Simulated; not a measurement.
Ga2O3 (Imm2) at 2 levels of theory

One geometry, relaxed with PBE; plane waves with PAW potentials, scalar-relativistic. No spin polarisation. Gaps are the least over mesh and band path; pressure is positive in compression.

```xyz
5
Lattice="-1.5817 5.0003 2.3739 1.5817 -5.0003 2.3739 1.5817 5.0003 -2.3739" Properties=species:S:1:pos:R:3 pbc="T T T"
Ga    0.0000    6.6399    0.0086
Ga    0.0000    3.3606    0.0086
O     0.0000    2.1097    3.3063
O     1.5817    2.8905    0.9324
O     1.5817    0.0000    1.6789
```

```
level  cutoff (eV)    k mesh  gap (eV)  pressure (GPa)
  PBE          420  10×10×10      1.62             0.0
```

**Question.** What comes out on the same cell with r2SCAN?

**Answer.**
```tsv
level	cutoff (eV)	k mesh	gap (eV)	pressure (GPa)
r2SCAN	500	10×10×10	2.13	-5.3
```

It was reached by relaxing an invented guess, and it needn't be the stable form of this composition.

Time and hardware: 3 of the runs behind this (inputs of 5 atoms) took 2.8 to 3.8 min of wall time each, on one thread of Intel Xeon Platinum 8488C (Sapphire Rapids). The hosts were shared, so the times are rough. The program was a development build.
